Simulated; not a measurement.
**What a trial cell of GeW relaxes into**

The calculation used an electronic-structure code, DFT PBE, scalar-relativistic, plane waves, PAW. Cutoff 420 eV, Gaussian smearing, Γ-centred meshes. Cell and atoms relax first on a coarse mesh, the cell is then made exact in the group found at 0.06 to 0.08 Å, and last on a converged mesh; the steps can't lower the symmetry of their start. No spin polarisation.

The guess for GeW was proposed by analogy with related compounds (P2_13, No. 198). Its size is a guess.

```
Ge W
1.0
     5.18000    0.00000    0.00000
     0.00000    5.18000    0.00000
     0.00000    0.00000    5.18000
Ge W
4 4
Direct
  0.84200 0.84200 0.84200
  0.34200 0.65800 0.15800
  0.15800 0.34200 0.65800
  0.65800 0.15800 0.34200
  0.13700 0.13700 0.13700
  0.63700 0.36300 0.86300
  0.86300 0.63700 0.36300
  0.36300 0.86300 0.63700
```

Energies over the elements count from the elements' standard structures at the same level, with no fitted energy shifts.

**Question.** Describe the relaxed structure.

**Answer.** The symmetry stays P2_13 (No. 198). The end has the FeSi (B20) type. The volume per atom shrinks by 9.8 %, from 17.4 to 15.7 Å³. The shortest distance goes from 2.65 Å (Ge–W) to 2.51 Å (Ge–W). Conventional cell: a = 5.005 Å. Ge is surrounded by 4 W at 2.51–2.64 Å, 3 W at 2.79 Å and 6 Ge at 3.09 Å; around W lie 4 Ge at 2.51–2.64 Å, 3 Ge at 2.79 Å and 6 W at 3.07 Å.

```
Ge W
1.0
     5.00525    0.00000    0.00000
     0.00000    5.00525    0.00000
     0.00000    0.00000    5.00525
Ge W
4 4
Cartesian
  4.2392 4.2392 4.2392
  1.7365 3.2687 0.7661
  0.7661 1.7365 3.2687
  3.2687 0.7661 1.7365
  0.6826 0.6826 0.6826
  3.1853 1.8200 4.3226
  4.3226 3.1853 1.8200
  1.8200 4.3226 3.1853
```

**Question.** Give its energy and gap.

**Answer.** The formation energy is +0.13 eV/atom and the gap on the 6×6×6 mesh of the 8-atom cell is 0 eV (a metal).

It can't be a ground state, since the elements alone are lower.

The last run used Gaussian smearing of 0.10 eV. Spin–orbit coupling, which can matter for W, is left out. A later test with randomly moved atoms came back to the same energy, though modes that don't fit the test's cell weren't probed. Another cell of the same search, in P4/nmm, lies 60 meV/atom lower, so this cell isn't the stable form at this level.

Run times: 3 of the runs behind this (PBE cell relaxation; inputs of 4 to 8 atoms) needed 14 to 44 s of wall time each, on one thread of Intel Xeon Gold 6455B (Sapphire Rapids). Launch command: `dft run input.yaml --threads 1 --pin off --max-ram 2560MiB --backend cpu --events-out ev --progress --plain --runs-dir out`. The hosts were shared with other jobs. The program was a development build.
